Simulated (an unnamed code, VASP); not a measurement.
## In2O3 (In2O3 (0001), 8 units): VASP beside the unnamed code

One calculation is typed for both programs; each brings its own data sets. How far apart do they land? The cell is taken from a series of runs on this material, whose earlier steps may have relaxed, scaled, displaced or heated it; both programs get it as it stands.

Method: plane waves, with VASP 6.6.1 beside it; PBEsol, in the unnamed code.

## 1. Set-up

The cell holds 40 atoms: 16 In and 24 O. Its edges and angles: a = 5.490 Å, b = 5.490 Å, c = 36.660 Å, α = 90.0°, β = 90.0°, γ = 120.0°. It derives from In2O3 (corundum In2O3). Vacuum lies along c.

## 2. VASP: single point, PBEsol

A single point takes one fixed geometry, so differences don't come from the geometry; what else differs is listed under the comparison.

Lines of VASP's logs that name or quote its potential files are left out.

The input, INCAR:

```
SYSTEM = In2O3
PREC = Accurate
ENCUT = 520
EDIFF = 1E-06
NELM = 120
ISMEAR = -1
SIGMA = 0.03
LREAL = Auto
ALGO = Normal
GGA = PS
NBANDS = 204
LORBIT = 11
LWAVE = .FALSE.
LCHARG = .FALSE.
ISIF = 2
LDIPOL = .TRUE.
IDIPOL = 3
DIPOL = 0.5 0.5 0.5
LVHAR = .TRUE.
LASPH = .TRUE.
GGA_COMPAT = .FALSE.
EFERMI = MIDGAP
NELMDL = -8
KPAR = 4
```

The input, POSCAR:

```
In2O3
1.0
    5.4900000019      0.0000000000      0.0000000000
   -2.7450000009      4.7544794684      0.0000000000
    0.0000000000      0.0000000000     36.6598600000
In O
16 24
Direct
    0.6666666667      0.3333333333      0.2644792508
    0.3333333334      0.6666666666      0.2922795968
    0.0000000000      1.0000000000      0.3048106532
    0.6666666667      0.3333333333      0.3591070256
    0.3333333334      0.6666666666      0.3757042732
    0.0000000000      1.0000000000      0.4239506606
    0.6666666667      0.3333333333      0.4435807015
    0.3333333334      0.6666666666      0.4904243707
    0.0000000000      1.0000000000      0.5095756292
    0.6666666667      0.3333333333      0.5564192985
    0.3333333334      0.6666666666      0.5760493394
    0.0000000000      1.0000000000      0.6242957268
    0.6666666667      0.3333333333      0.6408929744
    0.3333333334      0.6666666666      0.6951893468
    0.0000000000      1.0000000000      0.7077204032
    0.6666666667      0.3333333333      0.7355207492
    0.2938846353      0.9835102029      0.2664313354
    0.0164897971      0.3103744322      0.2664313354
    0.6896255678      0.7061153647      0.2664313354
    0.0288145074      0.6657779493      0.3332498851
    0.3342220507      0.3630365580      0.3332498851
    0.6369634420      0.9711854926      0.3332498851
    0.9657336801      0.3369779416      0.4007533782
    0.6630220584      0.6287557384      0.4007533782
    0.3712442616      0.0342663199      0.4007533782
    0.7048355302      0.0001927160      0.4668811371
    0.9998072840      0.7046428140      0.4668811371
    0.2953571860      0.2951644698      0.4668811371
    0.6284978032      0.6664739506      0.5331188629
    0.3335260494      0.9620238525      0.5331188629
    0.0379761475      0.3715021967      0.5331188629
    0.3675996533      0.3296887250      0.5992466218
    0.6703112750      0.0379109282      0.5992466218
    0.9620890718      0.6324003467      0.5992466218
    0.3045188260      0.0008887173      0.6667501149
    0.9991112827      0.3036301086      0.6667501149
    0.6963698914      0.6954811740      0.6667501149
    0.0394486982      0.6831564637      0.7335686646
    0.3168435363      0.3562922343      0.7335686646
    0.6437077657      0.9605513018      0.7335686646
```

The input, KPOINTS:

```
Automatic mesh
0
Gamma
6 6 1
0 0 0
```

Potentials, in the order of the species: In_d and O (PBE family, release 64).

The run is started by

```bash
> mpirun -np 4 vasp_std
```

Numbers of over 12 decimals in the logs are rounded to 6 here.

What it wrote:

```text
[banner, memory and clock lines left out]
running    4 mpi-ranks, on    1 nodes
[...]
|                                                                             |
|               ----> ADVICE to this user running VASP <----                  |
|                                                                             |
|     You enforced a specific xc type in the INCAR file but a different       |
|     [... a line on the potential file left out ...]
|     I HOPE YOU KNOW WHAT YOU ARE DOING!                                     |
|                                                                             |

 LDA part: xc-table for (Slater+PW92), standard interpolation
 POSCAR, INCAR and KPOINTS ok, starting setup
[...]
entering main loop
       N       E                     dE             d eps       ncg     rms          rms(c)
DAV:   1     0.570084332115E+04    0.57008E+04   -0.15483E+05  3328   0.203E+03
DAV:   2     0.115773728112E+04   -0.45431E+04   -0.44183E+04  3552   0.595E+02
DAV:   3    -0.948477526065E+02   -0.12526E+04   -0.12032E+04  3504   0.310E+02
DAV:   4    -0.265430554859E+03   -0.17058E+03   -0.16825E+03  4280   0.110E+02
[...]
DAV:  25    -0.233530708005E+03   -0.69802E-03   -0.17070E-04  4100   0.656E-02    0.305E-01
DAV:  26    -0.233530846369E+03   -0.13836E-03   -0.60004E-05  4928   0.408E-02    0.290E-01
DAV:  27    -0.233530847117E+03   -0.74857E-06   -0.54694E-06  3136   0.107E-02
   1 F= -.23353085E+03 E0= -.23353085E+03  d E =-.100098E-08
```

OUTCAR, selected parts (step 2):

```text
  Total       12.4096273     12.4096273      0.8386478      0.0000004      0.0000000      0.0000000
  in kB       20.7779740     20.7779740      1.4041842      0.0000007      0.0000000      0.0000000
  external PRESSURE =      14.3200441 kB  Pullay stress =       0.0000000 kB

 POSITION                                       TOTAL-FORCE (eV/Angst)
 -----------------------------------------------------------------------------------
      2.74500      1.58483      9.69577         0.000000      0.000000     -0.004371
      0.00000      3.16965     10.71493        -0.000000     -0.000000     -0.018353
      0.00000      0.00000     11.17432        -0.000000      0.000000      0.026561
      2.74500      1.58483     13.16481        -0.000000      0.000000     -0.005074
      0.00000      3.16965     13.77327        -0.000000      0.000000     -0.019399
      0.00000      0.00000     15.54197        -0.000000     -0.000000      0.004678
      2.74500      1.58483     16.26161        -0.000000      0.000000     -0.027359
      0.00000      3.16965     17.97889        -0.000000      0.000000     -0.013466
      0.00000      0.00000     18.68097         0.000000      0.000000      0.013466
      2.74500      1.58483     20.39825         0.000000      0.000000      0.027359
      0.00000      3.16965     21.11789        -0.000000      0.000000     -0.004678
      0.00000      0.00000     22.88659         0.000000      0.000000      0.019399
      2.74500      1.58483     23.49505         0.000000     -0.000000      0.005074
      0.00000      3.16965     25.48554         0.000000     -0.000000     -0.026561
[...]
-----------------------------------------------------------------------------------
    total drift:                               -0.000011      0.000007     -0.000001

  FREE ENERGIE OF THE ION-ELECTRON SYSTEM (eV)
  ---------------------------------------------------
  free  energy   TOTEN  =      -233.5308471171 eV

  energy  without entropy=     -233.5308471161  energy(sigma->0) =     -233.53084712

[... 3 further parts left out ...]
[key lines of the parts left out:]
E-fermi :   0.5488
```

## 3. The unnamed code: single point, PBEsol

The unnamed code runs on its default PAW (the set named soft_2) files.

The same cell, functional, mesh and smearing now go to the unnamed code, which takes its cutoff from its data sets.

The input, input.yaml:

```yaml
crystal:
  lattice:
    - [5.4900000019, 0.0, 0.0]
    - [-2.7450000009, 4.7544794684, 0.0]
    - [0.0, 0.0, 36.65986]
  atoms:
    - { symbol: In, position: [0.6666666667, 0.3333333333, 0.2644792496] }
    - { symbol: O, position: [0.2938846341, -0.0164897982, 0.2664313342] }
    - { symbol: O, position: [0.0164897982, 0.3103744323, 0.2664313342] }
    - { symbol: O, position: [0.6896255677, 0.7061153659, 0.2664313342] }
    - { symbol: In, position: [0.3333333333, 0.6666666667, 0.2922795961] }
    - { symbol: In, position: [0.0, 0.0, 0.3048106524] }
    - { symbol: O, position: [0.028814505, 0.6657779463, 0.3332498841] }
    - { symbol: O, position: [0.3342220537, 0.3630365587, 0.3332498841] }
    - { symbol: O, position: [0.6369634413, 0.971185495, 0.3332498841] }
    - { symbol: In, position: [0.6666666667, 0.3333333333, 0.3591070264] }
    - { symbol: In, position: [0.3333333333, 0.6666666667, 0.3757042727] }
    - { symbol: O, position: [0.9657336806, 0.3369779407, 0.4007533783] }
    - { symbol: O, position: [0.6630220593, 0.6287557399, 0.4007533783] }
    - { symbol: O, position: [0.3712442601, 0.0342663194, 0.4007533783] }
    - { symbol: In, position: [0.0, 0.0, 0.4239506625] }
    - { symbol: In, position: [0.6666666667, 0.3333333333, 0.4435807026] }
    - { symbol: O, position: [0.7048355296, 0.0001927149, 0.4668811383] }
    - { symbol: O, position: [-0.0001927149, 0.7046428147, 0.4668811383] }
    - { symbol: O, position: [0.2953571853, 0.2951644704, 0.4668811383] }
    - { symbol: In, position: [0.3333333333, 0.6666666667, 0.4904243725] }
    - { symbol: In, position: [0.0, 0.0, 0.509575631] }
    - { symbol: O, position: [0.6284978027, 0.6664739495, 0.5331188641] }
    - { symbol: O, position: [0.3335260505, 0.9620238532, 0.5331188641] }
    - { symbol: O, position: [0.0379761468, 0.3715021973, 0.5331188641] }
    - { symbol: In, position: [0.6666666667, 0.3333333333, 0.5564192996] }
    - { symbol: In, position: [0.3333333333, 0.6666666667, 0.5760493413] }
    - { symbol: O, position: [0.3675996538, 0.3296887242, 0.599246622] }
    - { symbol: O, position: [0.6703112758, 0.0379109297, 0.599246622] }
    - { symbol: O, position: [0.9620890703, 0.6324003462, 0.599246622] }
    - { symbol: In, position: [0.0, 0.0, 0.6242957263] }
    - { symbol: In, position: [0.6666666667, 0.3333333333, 0.6408929753] }
    - { symbol: O, position: [0.3045188235, 0.0008887143, 0.6667501139] }
    - { symbol: O, position: [-0.0008887143, 0.3036301093, 0.6667501139] }
    - { symbol: O, position: [0.6963698907, 0.6954811765, 0.6667501139] }
    - { symbol: In, position: [0.3333333333, 0.6666666667, 0.6951893459] }
    - { symbol: In, position: [0.0, 0.0, 0.7077204025] }
    - { symbol: O, position: [0.039448697, 0.6831564626, 0.7335686634] }
    - { symbol: O, position: [0.3168435374, 0.3562922344, 0.7335686634] }
    - { symbol: O, position: [0.6437077656, 0.960551303, 0.7335686634] }
    - { symbol: In, position: [0.6666666667, 0.3333333333, 0.7355207481] }
kpoints:
  mp_grid: { grid: [6, 6, 1] }
hamiltonian:
  xc: pbesol
scf:
  occupations: { method: fermi_dirac, width: 0.03 }
  convergence: { dr2_threshold: 1.0e-09 }
efield:
  axis: 3
  dipole_correction: true
  ramp_position: 0.97
  ramp_width: 0.06
output:
  eigenvalues: true
  dos: { projected: true, e_range: [-7, 7] }
  write_potential: true
  write_density: true
  volumetric_format: npy
checkpoint:
  write: end8.run
  compress: false
  write_wavefunctions: false
```

The run is started by

```bash
> dft run input.yaml --threads 16 --pin off --max-ram 32768MiB --backend cpu --events-out ev --progress --plain --runs-dir out
```

What it wrote:

```text
Engine: dft, aarch64-unknown-linux-gnu
Pseudopotentials: kind: paw
Pseudopotential: In, paw, valence charge 13, recommended cutoff 420 eV (normal), In.paw
Pseudopotential: O, paw, valence charge 6, recommended cutoff 420 eV (normal), O.paw
Functional definition: PBEsol
  exchange = pbesol_x
  correlation = pbesol_c
Crystal: 40 atoms, lattice volume = 956.899 Å³
Basis set: ecut = 420 eV, 18609 PW (Γ)
Bands: 216, of which v1, the nominal top of the filled ones, is band 176 counted from 1 (175 counted from 0)
Symmetry: 3 space group operations
k-points: 8 of 36 (time reversal used)
Non-local potential: In, projectors of the file, l = 0: 2, l = 1: 2, l = 2: 2, l = 3: 2
Non-local potential: O, projectors of the file, l = 0: 2, l = 1: 2, l = 2: 1
PAW form: soft (Blöchl's): semilocal exchange-correlation on the pseudo side does not see the compensation charge
PAW frozen core: In, regenerated for the run's functional, and the local potential with it (the file was generated under x = pbe(κ = 0.804, μ = 0.219515), c = pbe(β = 0.066725))
PAW frozen core: O, regenerated for the run's functional, and the local potential with it (the file was generated under x = pbe(κ = 0.804, μ = 0.219515), c = pbe(β = 0.066725))
PAW one-centre angular grid: In, 590 points (default); XC on 64 Gauss nodes
PAW one-centre angular grid: O, 110 points (default); XC on 64 Gauss nodes
Initial density: superposition of atomic densities (neutral atoms: chi_scale 0, normalization atom), corrected by the library's trained network
Initial wavefunctions: pseudopotential atomic-orbital guess
Functional: x = pbesol(κ = 0.804, μ = 0.123457), c = pbesol(β = 0.046)
SCF iter   1: F=—  HF=-101866.596396 eV  |F-HF|=—  |Δ(HF+E_count)|=         —  Δρ=1.22e-2  dr2=1.19e0  ethr=1.77e-3  p=0.000 e·Å  D=4.79e-9 V/Å  ΔV_dip=-0.00 eV  dr2_dipole=1.27e-8  V_vac-E_F(+/−)=5.56/5.56 eV  ⟨swp⟩=6.2  Hψ=6917  notcnv=0  defer=168
efield: sawtooth ramp at fractional position 0.9700 (set: `efield.ramp_position`, or a place that a band, a saddle search or an elastic batch's reference lends), width 0.0600; the density the first Hamiltonian is built on has a dipole p = 0.000 e·Å; the dipole correction subtracts the counter field D = 4.79e-9 V/Å, which shifts the + side's vacuum level by -0.00 eV against the − side's; the planar-averaged density in the ramp window peaks in size at 3.9e-6 e/Å³
preconditioner: auto → Resta (q_TF=auto, 2.309 Å⁻¹)  ε∞=3.1  [insulator: Δε(μ)=0.989 eV  Ē_g=15.580 eV  σ=0.030 eV  W_gap=1.00  n_scr=182 (ndim 8)  ℏωp=22.5 eV  f_vac=0.459  D(μ)=0.00/eV (n_scr^D=0)  ε∞_Penn≈3.1  vacuum switching on, ρ_ref=1.8e-2 e/Å³]
SCF iter   2: F=—  HF=-101866.311707 eV  |F-HF|=—  |Δ(HF+E_count)|=   2.85e-1  Δρ=3.36e-3  dr2=6.24e-2  ethr=3.37e-4  p=-0.000 e·Å  D=-9.16e-6 V/Å  ΔV_dip=0.00 eV  dr2_dipole=6.07e-9  V_vac-E_F(+/−)=5.79/5.79 eV  ⟨swp⟩=2.0  Hψ=3353  notcnv=0  defer=280
SCF iter   3: F=—  HF=-101866.296225 eV  |F-HF|=—  |Δ(HF+E_count)|=   1.55e-2  Δρ=8.59e-4  dr2=5.76e-3  ethr=1.77e-5  p=-0.000 e·Å  D=-3.22e-6 V/Å  ΔV_dip=0.00 eV  dr2_dipole=3.14e-10  V_vac-E_F(+/−)=5.76/5.76 eV  ⟨swp⟩=2.0  Hψ=2863  notcnv=0  defer=280
SCF iter   4: F=—  HF=-101866.297520 eV  |F-HF|=—  |Δ(HF+E_count)|=   1.29e-3  Δρ=3.57e-4  dr2=7.13e-4  ethr=1.64e-6  p=0.000 e·Å  D=3.83e-7 V/Å  ΔV_dip=-0.00 eV  dr2_dipole=8.84e-13  V_vac-E_F(+/−)=5.77/5.77 eV  ⟨swp⟩=2.8  Hψ=3001  notcnv=0  defer=280
SCF iter   5: F=—  HF=-101866.297881 eV  |F-HF|=—  |Δ(HF+E_count)|=   3.61e-4  Δρ=1.82e-4  dr2=3.20e-4  ethr=2.03e-7  p=0.000 e·Å  D=1.96e-7 V/Å  ΔV_dip=-0.00 eV  dr2_dipole=3.60e-11  V_vac-E_F(+/−)=5.78/5.78 eV  ⟨swp⟩=2.9  Hψ=2866  notcnv=0  defer=280
SCF iter   6: F=—  HF=-101866.297852 eV  |F-HF|=—  |Δ(HF+E_count)|=   2.89e-5  Δρ=5.62e-5  dr2=2.47e-5  ethr=9.10e-8  p=-0.000 e·Å  D=-3.44e-7 V/Å  ΔV_dip=0.00 eV  dr2_dipole=6.37e-12  V_vac-E_F(+/−)=5.78/5.78 eV  ⟨swp⟩=2.0  Hψ=2695  notcnv=0  defer=280
SCF iter   7: F=—  HF=-101866.297944 eV  |F-HF|=—  |Δ(HF+E_count)|=   9.22e-5  Δρ=2.00e-5  dr2=3.69e-6  ethr=7.02e-9  p=-0.000 e·Å  D=-1.20e-8 V/Å  ΔV_dip=0.00 eV  dr2_dipole=3.81e-12  V_vac-E_F(+/−)=5.78/5.78 eV  ⟨swp⟩=2.9  Hψ=3173  notcnv=0  defer=280
SCF iter   8: F=—  HF=-101866.297945 eV  |F-HF|=—  |Δ(HF+E_count)|=   1.19e-6  Δρ=1.17e-5  dr2=1.07e-6  ethr=1.05e-9  p=-0.000 e·Å  D=-1.64e-7 V/Å  ΔV_dip=0.00 eV  dr2_dipole=3.68e-14  V_vac-E_F(+/−)=5.78/5.78 eV  ⟨swp⟩=2.0  Hψ=2856  notcnv=0  defer=280
SCF iter   9: F=—  HF=-101866.297945 eV  |F-HF|=—  |Δ(HF+E_count)|=   8.65e-8  Δρ=1.96e-6  dr2=3.44e-8  ethr=3.04e-10  p=-0.000 e·Å  D=-2.43e-7 V/Å  ΔV_dip=0.00 eV  dr2_dipole=8.86e-15  V_vac-E_F(+/−)=5.78/5.78 eV  ⟨swp⟩=2.0  Hψ=2837  notcnv=0  defer=280
[...]
E_ewald      = 268338.078458
  E_core_change = 4.621350  (= ΣΔE_core)
  E_smearing   = -0.000000  (= −TS)
  E_closure    = 0.000000  (closes the sum)
  Σ components = -101866.297945   (vs F -101866.297945, Δ=0.00e0)
--- Band table (eV; the first three rows and the last of 8) ---
  k-point 0: bands = [... 172 lower, 1.7300, 1.7300, 1.7345, 1.7345, 2.8848, 3.4252, 4.0997, 4.8625, ... 36 higher]
  k-point 1: bands = [... 172 lower, 1.4742, 1.4847, 1.6618, 1.6742, 3.6044, 3.9818, 4.5368, 5.2036, ... 36 higher]
  k-point 2: bands = [... 172 lower, 1.4104, 1.4130, 1.5326, 1.5561, 4.8526, 5.0175, 5.3769, 5.8506, ... 36 higher]
  k-point 7: bands = [... 172 lower, 1.3906, 1.3906, 1.5410, 1.5450, 5.7997, 5.8002, 6.4908, 6.5506, ... 36 higher]
```

It took 36 s on 16 threads of Arm Neoverse V1, shared host; peak memory 6.5 GiB.

In the SCF lines HF is the Harris–Foulkes energy and dr2 the Hartree energy of the density residual, in eV; the loop may stop once dr2 is under the threshold and the program's other checks hold. Hψ counts applications of the Hamiltonian.

## 4. Comparison

Known differences besides the potentials themselves: the cutoff is 420 eV in the unnamed code and 520 eV in VASP (PREC = Accurate, projectors in real space); the unnamed code makes its cores anew for this functional, VASP keeps those of its PBE data sets. Total energies have different zeros and are not compared.

The two programs side by side:

```tsv
quantity	unnamed code	VASP	difference
gap on the k mesh (eV)	1.150	1.132	+0.019
```

A gap on the mesh is an upper bound, since the band edges may lie between its points. VASP's last cycles still show a density residual of 3e-02, so its state may not be settled. Where the cell holds vacuum, a pressure given here is an average over it and none of the material.

## 5. What came out

| Quantity | Value |
| --- | --- |
| difference in gap on the k mesh (single point, PBEsol) | 0.019 eV |

**Reading.** The difference in gap on the k mesh is 0.019 eV (single point, PBEsol), within the 0.08 eV picked in this series as the mark of a large difference. Such differences can come from data sets, numerical settings and the points named under the comparisons, not from the functional's error against experiment.

[Lines on the potential files, build, host, timing and source positions are cut from VASP's logs without a mark.]

[Logs are printed without paths, hosts, clocks, repeated set-up lines and the standing remarks that a program may print on its own settings, such as how far it seeks lower states.]

[Hosts, paths, dates, database ids (printed as entryN), source tags and the programs' standing remarks are cut or masked in the printed files.]

[VASP runs that did not converge can be left out without a line of their own.]
